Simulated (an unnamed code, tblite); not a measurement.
SnS: GFN1-xTB, run from Python

These are simulated results from tblite 0.8.0, not measurements. The cell was built from a prototype and was relaxed with r2SCAN in plane waves (unnamed code). Not every such cell is a known phase. All runs are without spin polarisation.

It is cubic, Fm-3m (No. 225); conventional cell a = 5.807 Å, 24.48 Å³ an atom. Sn is surrounded by 6 S at 2.90 Å; S is surrounded by 6 Sn at 2.90 Å.

tblite solves periodic systems at the zone centre alone, so the script builds a cluster of 2×2×2 conventional cells (64 atoms), which folds in a coarse mesh of k points.

run.py reads:

```python
import json
from ase import Atoms
from ase.build import make_supercell
from ase.units import Bohr, GPa, Hartree
from tblite.interface import Calculator

atoms = Atoms(['Sn', 'S'],
              cell=[[0.0, 2.90356519, 2.90356519], [2.90356519, 0.0, 2.90356519], [2.90356519, 2.90356519, 0.0]],
              scaled_positions=[[0.0, 0.0, 0.0], [0.5, 0.5, 0.5]],
              pbc=True)
cluster = make_supercell(atoms, [[-2, 2, 2], [2, -2, 2], [2, 2, -2]])
calc = Calculator('GFN1-xTB', cluster.numbers, cluster.positions / Bohr, lattice=cluster.cell[:] / Bohr, periodic=cluster.pbc)
calc.set('temperature', 0.02 / Hartree)
calc.set('max-iter', 150)
res = calc.singlepoint()
levels = res.get('orbital-energies') * Hartree
nv = round(res.get('orbital-occupations').sum() / 2)
cells = len(cluster) // len(atoms)
out = {'energy_per_cell': res.get('energy') * Hartree / cells, 'homo': levels[nv - 1], 'lumo': levels[nv],
       'stress': (-res.get('virial') * Hartree / cluster.get_volume() / GPa).tolist(), 'charges': res.get('charges')[:len(atoms)].tolist(), 'electrons': 2 * nv / cells}
json.dump(out, open('results.json', 'w'))
for key, value in out.items():
    print(key, value)
```

Command: `python run.py`.

Output:

```
------------------------------------------------------------
  cycle        total energy    energy error   density error
------------------------------------------------------------
      1     -200.5566765541  -2.0006749E+02   6.2619459E-01
      2     -202.2134114040  -1.6567348E+00   1.9698461E-01
      3     -202.5314304322  -3.1801903E-01   1.3647728E-01
      4     -202.5489407124  -1.7510280E-02   7.7844390E-03
      5     -202.5489594592  -1.8746827E-05   7.5143348E-04
      6     -202.5489599141  -4.5490088E-07   1.0479361E-04
      7     -202.5489599048   9.3389190E-09   4.6507640E-05
      8     -202.5489600671  -1.6229782E-07   8.6017476E-07
------------------------------------------------------------

energy_per_cell -172.23868566310992
homo -9.98301051905043
lumo -9.390587748823462
stress [[-15.366873253400234, 5.975503506557229e-16, 1.8735300629354586e-15], [5.848528721478944e-16, -15.366873253400213, -2.300255289620146e-15], [1.8430901569438054e-15, -2.3293044202444694e-15, -15.366873253400234]]
charges [0.3193478963664597, -0.3193454296684789]
electrons 10.0
```

The cycle table is in hartree for the whole cluster, and the lines after it are in eV (the energy for one cell). The printed stress is in GPa and positive in compression, and the pressure is its mean diagonal.

GFN1-xTB gives a gap of 0.59 eV. On the same cell, plane-wave PBE (unnamed code, 8×8×8 k points and the special points) gives no gap at the points read and r2SCAN a gap of 0.06 eV; on shared hosts these took about 1.7 and 4.6 core-seconds on the 2-atom cell. Spin-orbit coupling, left out in all these runs, can cut or reorder the gap by tenths of an eV, up to about 1 eV with Pb or Bi. It shows a gap where PBE has none, though the cluster may miss the k points where PBE's bands overlap. xTB was fitted to molecules, so gaps, charges and pressures of solids can be far off, and the gap also depends on the size of the cluster.

The same script was run on cells scaled at fixed shape and fractional coordinates:

| volume (Å³/atom) | energy (meV/atom) | pressure (GPa, positive in compression) | gap (eV) |
| --- | --- | --- | --- |
| 21.54 | -176.2 | -2.51 | 0.32 |
| 23.01 | -117.4 | -9.94 | 0.49 |
| 24.48 | 0.0 | -15.37 | 0.59 |
| 25.95 | 158.8 | -19.04 | 0.65 |
| 27.42 | 341.8 | -20.06 | 0.69 |

The minimum lies beyond the smallest of these volumes.

xTB was fitted mostly to molecules, and a small cluster samples few k points, so gaps, pressures and kinks along a curve can be far from a solid's.

No spin-orbit coupling is included; it can move band edges with weight on the heavy atoms by tenths of an eV.
